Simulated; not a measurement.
# Bi: a single-point run

The task is a single-point run on Bi. The structure is shown as the input types it. The cell is built on a prototype (puckered monolayer) and needn't be the phase found in nature.

Method: density functional or hybrid calculation with the settings of its input, plane waves (as first typed).

2 further runs of the same task are left out: 1 that didn't finish, 1 set aside as unsound or not needed.

## Step 1: The structure to begin with

The structure is orthorhombic, space group Pmna (No. 53). The conventional cell has a = 4.520 Å, b = 29.360 Å, c = 5.118 Å, α = 90.00°, β = 90.00°, γ = 90.00°. Bi (site symmetry m) has 3 Bi at 2.99 to 3.06 Å as nearest neighbours.

Coordinates:

```
CELL_PARAMETERS angstrom
5.11825 0.00000 0.00000
0.00000 4.51970 0.00000
0.00000 0.00000 29.35979
ATOMIC_POSITIONS crystal
Bi 0.04808 0.00000 0.37387
Bi 0.45192 0.50000 0.37387
Bi 0.54808 0.50000 0.27328
Bi 0.95192 0.00000 0.27328
```

## Step 2: Running it

input.yaml

```yaml
crystal:
  lattice:
    - [5.1182504689, 0.0, 0.0]
    - [0.0, 4.5196968759, 0.0]
    - [0.0, 0.0, 29.3597916812]
  atoms:
    - { symbol: Bi, position: [0.0480844891, 0.0, 0.373866959] }
    - { symbol: Bi, position: [0.4519155109, 0.5, 0.373866959] }
    - { symbol: Bi, position: [0.5480844891, 0.5, 0.2732765973] }
    - { symbol: Bi, position: [0.9519155109, 0.0, 0.2732765973] }
  periodic: [true, true, false]
kpoints:
  mp_grid: { grid: [1, 1, 1] }
hamiltonian:
  xc: pbe
scf:
  occupations: { method: fixed }
  n_extra_bands: 5
output:
  forces: true
  stress: true
  eigenvalues: true
```

Command:

```
> dft run input.yaml --threads 4 --pin off --max-ram 4608MiB --backend cpu --events-out ev --progress --plain --runs-dir out
```

What happens when this is run?

The program finished normally. It gives a largest force of 2.3 eV/Å, which is large; a structure far from rest gives such values too, whatever the setting.

The suspect setting: kpoints.mp_grid.grid is [1, 1, 1]. The zone is sampled at a single point, which suits only large cells or molecules.

The test: set kpoints.mp_grid.grid to [4, 4, 1].

Of two timed runs behind this (inputs of 4 atoms), the shorter took 1.9 s of wall time and the longer 8.9 s, on 4 threads of Arm Neoverse N1. Of these: PBE single point, 8.9 s. The hosts were shared with other jobs. The program was a development build.
